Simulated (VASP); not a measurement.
Runs of VASP 6.6.1 on Cu5C2. The cell holds a slab with vacuum, 7 atoms: a = 2.556 Å, b = 2.556 Å, c = 24.598 Å, α = 90.00°, β = 90.00°, γ = 120.00°. The cell was built by a generator and needn't be a form met in nature.

```tsv
level	potentials or basis	gap on the mesh (eV)	largest force (eV/Å)
PBE	VASP PAW PBE potentials, release 64 (Cu, C)	none	0.08
LDA	VASP PAW LDA potentials, release 64 (Cu, C)	none	0.49
PBE+D4	VASP PAW PBE potentials, release 64 (Cu, C)	none	0.16
PBE+D3(BJ)	VASP PAW PBE potentials, release 64 (Cu, C)	none	0.16
PBE+TS	VASP PAW PBE potentials, release 64 (Cu, C)	none	(a)
```

Alike in all rows: task single point; no spin polarisation; cell as given; k mesh 12 × 12 × 1; cutoff (eV) 520; smearing fermi-dirac 0.05 eV.

Fill in the values left out.

(a) 0.20.

Caveats: atom-pairwise D2, TS and ULG terms overbind metals (some runs).

A gap of «none» marks a metal or a gap under the smearing width.

Run times: 5 timed runs behind this (inputs of 7 atoms) took 4.1 to 4.9 min of wall time each (median 4.3 min), on one MPI rank of Intel Xeon Platinum 8259CL (Skylake/Cascade Lake). The hosts were shared with other jobs, which can slow a run.
